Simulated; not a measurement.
# H-SiSi-Cl chair bilayer (like faces together) in a perpendicular field, part 3 of 4

Aim: how the H-SiSi-Cl chair bilayer (like faces together) screens a field along its normal, and what the field does to its bands. A positive field points along +c.

Plane-wave DFT, RPBE-D3(BJ), built-in PAW (set soft_1); PAW set soft_1 (the session's first sound run).

So far, gap along the path (eV): step 3 (single point, field 0) 1.38; step 4 (field 0.1 V/Å) 1.36; step 5 (field -0.1 V/Å) 1.36; step 6 (field 0.5 V/Å) 1.16; step 7 (field -0.3 V/Å) 1.27.

## Step 8: Response, atoms held

This step: plane-wave DFT, RPBE-D3(BJ), built-in PAW (set soft_1); response to a field along the normal, atoms held; PAW set soft_1.

The dipoles give the slope, and the difference of two potentials shows where the field is screened.

This step gave:

- equivalent conductor thickness p/(ε₀AE): 8.967 Å
- distance between the outer atoms: 8.939 Å

The dipole of the cell by applied field:

```
applied field (V/Å)  dipole of the cell (e·Å)
             -0.300                    -0.185
             -0.100                   -0.0599
              0.000                   0.00284
              0.100                    0.0656
              0.500                     0.317
```

Local field over the applied field, running mean. From the potentials at -0.1 and 0.1 V/Å; running mean over 2.5 Å. The local field over applied field by z:

z (Å), local field over applied field and a bar from the least value:
```
        5      0.999 ##############################
        6      0.990 ##############################
        7      0.899 ###########################
        8      0.601 ################
        9      0.308 ######
       10      0.182 ##
       11      0.135 
       12      0.141 
       13      0.234 ###
       14      0.229 ###
       15      0.143 
       16      0.138 
       17      0.188 ##
       18      0.323 #######
       19      0.622 #################
       20      0.911 ###########################
       21      0.991 ##############################
       22      0.999 ##############################
```

Electrons, planar mean, per unit field. Table of induced electron density by z:

```
z (Å)  induced electron density (e/Å³ per V/Å)
  4.5                                   4.8e-7
  5.0                                   2.2e-6
  5.5                                   8.9e-6
  6.0                                   3.6e-5
  6.5                                   1.4e-4
  7.0                                   4.7e-4
  7.5                                  0.00143
  8.0                                  0.00344
  8.5                                  0.00348
  9.0                                   3.1e-4
  9.5                                  -1.2e-4
 10.0                                 -0.00134
 10.5                                   5.8e-4
 11.0                                  0.00303
 11.5                                  -4.2e-4
 12.0                                 -0.00265
 12.5                                  -4.3e-4
 13.0                                   1.8e-4
 13.5                                   1.0e-4
 14.0                                  -2.2e-4
 14.5                                   5.4e-4
 15.0                                  0.00266
 15.5                                  -3.1e-5
 16.0                                 -0.00303
 16.5                                  -2.0e-4
 17.0                                  0.00130
 17.5                                   7.7e-5
 18.0                                  -6.8e-4
 18.5                                 -0.00376
 19.0                                 -0.00316
 19.5                                 -0.00124
 20.0                                  -4.1e-4
 20.5                                  -1.2e-4
 21.0                                  -3.1e-5
 21.5                                  -7.6e-6
 22.0                                  -1.8e-6
 22.5                                  -4.3e-7
```

The smaller of the gaps on the path and on the k-mesh, counted as 0 under 0.03 eV. The gap by applied field:

```
applied field (V/Å)  gap (eV)
             -0.300      1.27
             -0.100      1.36
              0.000      1.38
              0.100      1.36
              0.500      1.16
```

By hand: between -0.1 and 0.1 V/Å the dipole changes by 0.1254 e·Å, a slope of 0.6271 e·Å²/V. A perfect conductor of thickness t has p = ε₀AEt, so t = 180.95 × 0.6271 / 12.655 = 8.97 Å (e/ε₀ = 180.95 V·Å, A in Å²).

The induced dipole is that of a conductor 8.97 Å thick.

## Step 9: Same geometry, cutoff 420 eV, functional LDA

This step: plane-wave DFT, LDA, built-in PAW (set soft_1); PAW set soft_1.

The geometry is kept and the functional is LDA; other changes against the main runs: SCF threshold 1.0e-10 → 1.0e-09 eV, k-mesh 18×18×1 → 6×6×1 and no dispersion term, which doesn't act on the electrons.

Contents of input.yaml:

```yaml
crystal:
  lattice:
    - [3.8227230069, 0.0, 0.0]
    - [-1.9113615034, 3.3105752356, 0.0]
    - [0.0, 0.0, 26.9390435042]
  atoms:
    - { symbol: Cl, position: [0.6666666667, 0.3333333333, 0.3340875855] }
    - { symbol: Si, position: [0.6666666667, 0.3333333333, 0.4107236109] }
    - { symbol: Si, position: [0.3333333333, 0.6666666667, 0.4373629395] }
    - { symbol: H, position: [0.3333333333, 0.6666666667, 0.4926137955] }
    - { symbol: Cl, position: [0.0, 0.0, 0.6659124145] }
    - { symbol: Si, position: [0.0, 0.0, 0.5892876608] }
    - { symbol: Si, position: [0.6666666667, 0.3333333333, 0.562741411] }
    - { symbol: H, position: [0.6666666667, 0.3333333333, 0.5075277353] }
kpoints:
  mp_grid: { grid: [6, 6, 1] }
hamiltonian:
  xc: lda
  pseudopotentials: { kind: paw, paw: { folder: soft_1 }, xc_functional: pbe }
scf:
  occupations: { method: fermi_dirac, width: 0.05 }
  convergence: { dr2_threshold: 1.0e-09 }
efield:
  axis: 3
  dipole_correction: true
  ramp_position: 0.9525
  ramp_width: 0.095
  amplitude: 0.1
output:
  write_potential: true
  write_density: true
  volumetric_format: npy
```

Command:

```sh
> dft run input.yaml --threads 4 --pin off --max-ram 6144MiB --backend cpu --events-out ev --progress --plain --runs-dir out
```

Numbers of over 12 decimals in the logs are rounded to 6 here.

Output:

```text
[...]
Crystal: 8 atoms, lattice volume = 340.925 Å³
Basis set: ecut = 420 eV, 6679 PW (Γ)
Bands: 24, of which v1, the nominal top of the filled ones, is band 16 counted from 1 (15 counted from 0)
Symmetry: 6 space group operations
[...]
k-points: 7 of 36 (time reversal used)
[...]
SCF iter   1: F=—  HF=-4557.126022 eV  |F-HF|=—  |Δ(HF+E_count)|=         —  Δρ=3.38e-2  dr2=3.46e0  ethr=3.10e-3  p=0.073 e·Å  D=3.90e-2 V/Å  ΔV_dip=-1.05 eV  dr2_dipole=6.43e-4  V_vac-E_F(+/−)=7.22/5.90 eV  ⟨swp⟩=10.6  Hψ=1338  notcnv=0
[...]
SCF iter  12: F=-4555.971686 eV  HF=-4555.971686 eV  |F-HF|=2.54e-10  |Δ(HF+E_count)|=   1.40e-8  Δρ=5.01e-7  dr2=7.48e-10  ethr=3.13e-12  p=0.065 e·Å  D=3.45e-2 V/Å  ΔV_dip=-0.93 eV  dr2_dipole=2.65e-15  V_vac-E_F(+/−)=6.16/4.72 eV  ⟨swp⟩=14.4  Hψ=918  notcnv=0
SCF 1 converged in 12 iterations: F = -4555.971686 eV  dr2 = 7.48e-10
[...]
SCF converged after 12 iterations
Free energy (F): -4555.971686 eV
[...]
Internal energy: -4555.971685 eV  (E = F + TS)
E sigma→0 (E₀):  -4555.971685 eV
Entropy (-TS):   -0.000001 eV (-0.000 meV/atom)
Fermi energy:    -1.321131 eV
Dipole field:    D = 0.034467 V/Å  (p = 0.064938 e·Å, saw-weighted, corrected)
Work function:   not extracted (applied field tilts the vacuum); planar V_es + V_field profile in the machine report
[...]
--- Band table (eV; the first three rows and the last of 7) ---
  k-point 0: bands = [... 12 lower, -2.0614, -2.0614, -1.9328, -1.9328, -0.7476, 0.1368, 1.5948, 1.5948, ... 4 higher]
  k-point 1: bands = [... 12 lower, -3.4342, -3.0212, -2.5142, -2.3368, -0.1406, 0.6832, 1.2735, 1.9589, ... 4 higher]
  k-point 2: bands = [... 12 lower, -4.5818, -3.8561, -3.0593, -2.8622, -0.2435, 0.0881, 0.7188, 2.1762, ... 4 higher]
  k-point 6: bands = [... 12 lower, -4.6182, -4.5053, -4.1771, -3.9920, 0.7644, 1.4475, 2.0706, 2.7987, ... 4 higher]
```

It took 4.1 s on 4 threads of Arm Neoverse N1, shared host; peak memory 0.49 GiB.

Numbers from this step:

| Property | Result |
| --- | --- |
| dipole along the normal | 0.06494 e·Å |

The dipole is 0.0649 e·Å.

## Step 10: Same geometry, cutoff 420 eV, functional LDA (run 2)

The same run in the opposite field.

Changes to input.yaml since step 9:

```diff
@@ -27,3 +27,3 @@
   ramp_width: 0.095
-  amplitude: 0.1
+  amplitude: -0.1
 output:
```

Output:

```text
[...]
Crystal: 8 atoms, lattice volume = 340.925 Å³
Basis set: ecut = 420 eV, 6679 PW (Γ)
Bands: 24, of which v1, the nominal top of the filled ones, is band 16 counted from 1 (15 counted from 0)
Symmetry: 6 space group operations
[...]
k-points: 7 of 36 (time reversal used)
[...]
k-point 0: bands = [... 12 lower, -2.0547, -2.0547, -1.9394, -1.9394, -0.7400, 0.1209, 1.5770, 1.5770, ... 4 higher]
  k-point 1: bands = [... 12 lower, -3.4593, -3.0042, -2.5126, -2.3381, -0.1331, 0.6711, 1.2885, 1.9449, ... 4 higher]
  k-point 2: bands = [... 12 lower, -4.5961, -3.8468, -3.0602, -2.8607, -0.2344, 0.0818, 0.7208, 2.1463, ... 4 higher]
  k-point 6: bands = [... 12 lower, -4.6257, -4.3888, -4.2641, -3.9863, 0.7365, 1.4926, 2.0547, 2.8103, ... 4 higher]
[key lines of the parts left out:]
SCF converged after 12 iterations
Free energy (F): -4555.971378 eV
Fermi energy:    -1.320061 eV
Dipole field:    D = -0.032837 V/Å  (p = -0.061866 e·Å, saw-weighted, corrected)
```

It took 4.1 s on 4 threads; peak memory 0.48 GiB.

The dipole is -0.0619 e·Å.

## Step 11: Response at this level

This step: plane-wave DFT, LDA, built-in PAW (set soft_1); response to a field along the normal, atoms held; PAW set soft_1.

The two signs of the field give the slope at this level.

Numbers from this step:

| Quantity | Value |
| --- | --- |
| equivalent conductor thickness p/(ε₀AE) | 9.065 Å |

The induced dipole is that of a conductor 9.07 Å thick.

## Step 12: Same geometry, cutoff 420 eV, functional PBE

This step: plane-wave DFT, PBE, built-in PAW (set soft_1); PAW set soft_1.

The geometry is kept and the functional is PBE; other changes against the main runs: SCF threshold 1.0e-10 → 1.0e-09 eV, k-mesh 18×18×1 → 6×6×1 and no dispersion term, which doesn't act on the electrons.

Changes to input.yaml since step 10:

```diff
@@ -17,4 +17,4 @@
 hamiltonian:
-  xc: lda
-  pseudopotentials: { kind: paw, paw: { folder: soft_1 }, xc_functional: pbe }
+  xc: pbe
+  pseudopotentials: { kind: paw, paw: { folder: soft_1 } }
 scf:
@@ -27,3 +27,3 @@
   ramp_width: 0.095
-  amplitude: -0.1
+  amplitude: 0.1
 output:
```

Output:

```text
[...]
Crystal: 8 atoms, lattice volume = 340.925 Å³
Basis set: ecut = 420 eV, 6679 PW (Γ)
Bands: 24, of which v1, the nominal top of the filled ones, is band 16 counted from 1 (15 counted from 0)
Symmetry: 6 space group operations
[...]
k-points: 7 of 36 (time reversal used)
[...]
k-point 0: bands = [... 12 lower, -1.8928, -1.8928, -1.7740, -1.7740, -0.4792, 0.4129, 1.8170, 1.8170, ... 4 higher]
  k-point 1: bands = [... 12 lower, -3.2546, -2.8707, -2.3441, -2.1779, 0.1122, 0.9352, 1.5350, 2.2022, ... 4 higher]
  k-point 2: bands = [... 12 lower, -4.3870, -3.7191, -2.8880, -2.7031, 0.0361, 0.3571, 1.0327, 2.4494, ... 4 higher]
  k-point 6: bands = [... 12 lower, -4.4171, -4.2988, -4.0201, -3.8349, 1.1470, 1.7338, 2.3931, 3.1079, ... 4 higher]
[key lines of the parts left out:]
SCF converged after 13 iterations
Free energy (F): -4736.153136 eV
Fermi energy:    -1.107096 eV
Dipole field:    D = 0.034684 V/Å  (p = 0.065347 e·Å, saw-weighted, corrected)
```

The job ended after 4.3 s (4 threads; peak memory 0.5 GiB).

The dipole is 0.0653 e·Å.

## Step 13: Same geometry, cutoff 420 eV, functional PBE (run 2)

The same run in the opposite field.

Changes to input.yaml since step 12:

```diff
@@ -27,3 +27,3 @@
   ramp_width: 0.095
-  amplitude: 0.1
+  amplitude: -0.1
 output:
```

Output:

```text
[...]
Crystal: 8 atoms, lattice volume = 340.925 Å³
Basis set: ecut = 420 eV, 6679 PW (Γ)
Bands: 24, of which v1, the nominal top of the filled ones, is band 16 counted from 1 (15 counted from 0)
Symmetry: 6 space group operations
[...]
k-points: 7 of 36 (time reversal used)
[...]
k-point 0: bands = [... 12 lower, -1.8954, -1.8954, -1.7713, -1.7713, -0.4732, 0.3984, 1.7960, 1.7960, ... 4 higher]
  k-point 1: bands = [... 12 lower, -3.2833, -2.8497, -2.3489, -2.1728, 0.1184, 0.9234, 1.5500, 2.1884, ... 4 higher]
  k-point 2: bands = [... 12 lower, -4.4029, -3.7074, -2.8950, -2.6955, 0.0420, 0.3533, 1.0352, 2.4178, ... 4 higher]
  k-point 6: bands = [... 12 lower, -4.4223, -4.1768, -4.1137, -3.8304, 1.1136, 1.7810, 2.3786, 3.1237, ... 4 higher]
[key lines of the parts left out:]
SCF converged after 13 iterations
Free energy (F): -4736.152649 eV
Fermi energy:    -1.102954 eV
Dipole field:    D = -0.032099 V/Å  (p = -0.060476 e·Å, saw-weighted, corrected)
```

Wall time 4.1 s (4 threads); peak memory 0.5 GiB.

The dipole is -0.0605 e·Å.

## Step 14: Response at this level

This step: plane-wave DFT, PBE, built-in PAW (set soft_1); response to a field along the normal, atoms held; PAW set soft_1.

The induced dipole is that of a conductor 9.00 Å thick.

## Step 15: Same geometry, cutoff 500 eV, functional r2SCAN

This step: plane-wave DFT, r2SCAN, built-in PAW (set soft_1); PAW set soft_1.

The geometry is kept and the functional is r2SCAN; other changes against the main runs: SCF threshold 1.0e-10 → 1.0e-09 eV, cutoff 420 → 500, k-mesh 18×18×1 → 6×6×1 and no dispersion term, which doesn't act on the electrons.

Changes to input.yaml since step 13:

```diff
@@ -17,3 +17,3 @@
 hamiltonian:
-  xc: pbe
+  xc: r2scan
   pseudopotentials: { kind: paw, paw: { folder: soft_1 } }
@@ -27,3 +27,3 @@
   ramp_width: 0.095
-  amplitude: -0.1
+  amplitude: 0.1
 output:
```

Output:

```text
[...]
Crystal: 8 atoms, lattice volume = 340.925 Å³
Basis set: ecut = 500 eV, 8517 PW (Γ), exchange–correlation on 120×120×800 points (64 copies of the dense FFT grid, shifted against one another)
Bands: 24, of which v1, the nominal top of the filled ones, is band 16 counted from 1 (15 counted from 0)
Symmetry: 6 space group operations
[...]
k-point 0: bands = [... 12 lower, -2.1035, -2.1035, -1.9777, -1.9777, -0.4396, 0.5179, 1.8779, 1.8779, ... 4 higher]
  k-point 1: bands = [... 12 lower, -3.5151, -3.1414, -2.5830, -2.4089, 0.1547, 1.0098, 1.6543, 2.3534, ... 4 higher]
  k-point 2: bands = [... 12 lower, -4.7388, -4.0465, -3.1653, -2.9715, 0.0665, 0.4297, 1.1631, 2.6670, ... 4 higher]
  k-point 6: bands = [... 12 lower, -4.7717, -4.6551, -4.3630, -4.1745, 1.2189, 1.9304, 2.5852, 3.3185, ... 4 higher]
[key lines of the parts left out:]
SCF converged after 13 iterations
Free energy (F): -4757.861872 eV
Fermi energy:    -1.189432 eV
Dipole field:    D = 0.034064 V/Å  (p = 0.064178 e·Å, saw-weighted, corrected)
```

Run time: 13 s. Hardware: 4 threads; peak memory 1.1 GiB.

The dipole is 0.0642 e·Å.

## Step 16: Same geometry, cutoff 500 eV, functional r2SCAN (run 2)

The same run in the opposite field.

Changes to input.yaml since step 15:

```diff
@@ -27,3 +27,3 @@
   ramp_width: 0.095
-  amplitude: 0.1
+  amplitude: -0.1
 output:
```

Output:

```text
[...]
Crystal: 8 atoms, lattice volume = 340.925 Å³
Basis set: ecut = 500 eV, 8517 PW (Γ), exchange–correlation on 120×120×800 points (64 copies of the dense FFT grid, shifted against one another)
Bands: 24, of which v1, the nominal top of the filled ones, is band 16 counted from 1 (15 counted from 0)
Symmetry: 6 space group operations
[...]
k-point 0: bands = [... 12 lower, -2.1044, -2.1044, -1.9768, -1.9768, -0.4344, 0.5044, 1.8610, 1.8610, ... 4 higher]
  k-point 1: bands = [... 12 lower, -3.5461, -3.1183, -2.5859, -2.4057, 0.1611, 0.9980, 1.6705, 2.3384, ... 4 higher]
  k-point 2: bands = [... 12 lower, -4.7560, -4.0345, -3.1701, -2.9662, 0.0747, 0.4224, 1.1666, 2.6353, ... 4 higher]
  k-point 6: bands = [... 12 lower, -4.7745, -4.5256, -4.4633, -4.1724, 1.1871, 1.9791, 2.5708, 3.3331, ... 4 higher]
[key lines of the parts left out:]
SCF converged after 13 iterations
Free energy (F): -4757.861429 eV
Fermi energy:    -1.186463 eV
Dipole field:    D = -0.031714 V/Å  (p = -0.059751 e·Å, saw-weighted, corrected)
```

Run time: 13 s. Hardware: 4 threads; peak memory 1.1 GiB; 51 s of CPU time.

The dipole is -0.0598 e·Å.

## Step 17: Response at this level

This step: plane-wave DFT, r2SCAN, built-in PAW (set soft_1); response to a field along the normal, atoms held; PAW set soft_1.

The induced dipole is that of a conductor 8.86 Å thick.

## Step 18: Same geometry, cutoff 420 eV, functional HSE06

This step: plane-wave DFT, HSE06, built-in PAW (set soft_1); PAW set soft_1.

The geometry is kept and the functional is HSE06; other changes against the main runs: SCF threshold 1.0e-10 → 1.0e-09 eV, k-mesh 18×18×1 → 6×6×1 and no dispersion term, which doesn't act on the electrons.

Changes to input.yaml since step 16:

```diff
@@ -17,3 +17,3 @@
 hamiltonian:
-  xc: r2scan
+  xc: hse06
   pseudopotentials: { kind: paw, paw: { folder: soft_1 } }
@@ -27,3 +27,3 @@
   ramp_width: 0.095
-  amplitude: -0.1
+  amplitude: 0.1
 output:
```

Output:

```text
[...]
Crystal: 8 atoms, lattice volume = 340.925 Å³
Basis set: ecut = 420 eV, 6679 PW (Γ)
Bands: 24, of which v1, the nominal top of the filled ones, is band 16 counted from 1 (15 counted from 0)
Symmetry: 6 space group operations
[...]
k-points: 7 of 36 (time reversal used)
[...]
k-point 1: bands = [... 12 lower, -3.9699, -3.5534, -2.9537, -2.7773, 0.3603, 1.2235, 1.8589, 2.5962, ... 1 higher]
  k-point 2: bands = [... 12 lower, -5.3456, -4.5532, -3.5844, -3.3842, 0.2430, 0.5862, 1.3725, 2.9254, ... 1 higher]
  k-point 6: bands = [... 12 lower, -5.3846, -5.2124, -4.9286, -4.7011, 1.4427, 2.1737, 2.7768, 3.5951, ... 1 higher]
  guard bands above this table: 3 of the run's 24 bands. The solve was not asked for them (output.publish_guard_bands: true or output.eigenvalues: true publishes all)
[key lines of the parts left out:]
Free energy (F): -4739.573272 eV
Fermi energy:    -1.270270 eV
Dipole field:    D = 0.034140 V/Å  (p = 0.064323 e·Å, saw-weighted, corrected)
```

Run time: 60 s. Hardware: 4 threads; peak memory 3.6 GiB.

The dipole is 0.0643 e·Å.

## Step 19: Same geometry, cutoff 420 eV, functional HSE06 (run 2)

The same run in the opposite field.

Changes to input.yaml since step 18:

```diff
@@ -27,3 +27,3 @@
   ramp_width: 0.095
-  amplitude: 0.1
+  amplitude: -0.1
 output:
```

Output:

```text
[...]
Crystal: 8 atoms, lattice volume = 340.925 Å³
Basis set: ecut = 420 eV, 6679 PW (Γ)
Bands: 24, of which v1, the nominal top of the filled ones, is band 16 counted from 1 (15 counted from 0)
Symmetry: 6 space group operations
[...]
k-points: 7 of 36 (time reversal used)
[...]
--- Band table (eV; the first three rows and the last of 7) ---
  k-point 0: bands = [... 12 lower, -2.4614, -2.4614, -2.3256, -2.3256, -0.2416, 0.6930, 2.1323, 2.1323, ... 1 higher]
  k-point 1: bands = [... 12 lower, -4.0019, -3.5295, -2.9602, -2.7704, 0.3665, 1.2112, 1.8744, 2.5807, ... 1 higher]
  k-point 2: bands = [... 12 lower, -5.3624, -4.5415, -3.5927, -3.3754, 0.2498, 0.5808, 1.3754, 2.8890, ... 1 higher]
  k-point 6: bands = [... 12 lower, -5.3816, -5.0834, -5.0232, -4.7040, 1.4132, 2.2225, 2.7586, 3.6071, ... 1 higher]
[...]
[key lines of the parts left out:]
Free energy (F): -4739.572747 eV
Fermi energy:    -1.264832 eV
Dipole field:    D = -0.031352 V/Å  (p = -0.059069 e·Å, saw-weighted, corrected)
```

Elapsed: 61 s, on 4 threads; peak memory 3.6 GiB.

The dipole is -0.0591 e·Å.

## Step 20: The series together

Times are for 4 threads of Arm Neoverse N1, shared host. The series side by side:

```
no.  functional     field  dipole along the normal (e·Å)   time  memory (GiB)
  1         lda   0.1 V/Å                        0.06494  4.1 s          0.49
  2         lda  -0.1 V/Å                       -0.06187  4.1 s          0.48
  3         pbe   0.1 V/Å                        0.06535  4.3 s          0.50
  4         pbe  -0.1 V/Å                       -0.06048  4.1 s          0.50
  5      r2scan   0.1 V/Å                        0.06418   13 s           1.1
  6      r2scan  -0.1 V/Å                       -0.05975   13 s           1.1
  7       hse06   0.1 V/Å                        0.06432   60 s           3.6
  8       hse06  -0.1 V/Å                       -0.05907   61 s           3.6
```

## Step 21: Response at this level

This step: plane-wave DFT, HSE06, built-in PAW (set soft_1); response to a field along the normal, atoms held; PAW set soft_1.

The induced dipole is that of a conductor 8.82 Å thick.

(Part 3 of 4 ends here.)

[Logs are printed without paths, hosts, clocks, repeated set-up lines and the standing remarks that a program may print on its own settings, such as how far it seeks lower states.]

[Hosts, paths, dates, database ids (printed as entryN), source tags and the programs' standing remarks are cut or masked in the printed files.]

[Maps of the electrostatic potential energy from the program leave out the sawtooth potential of an applied field or a dipole correction, so their vacuum need not be flat; planar profiles and work functions include it.]
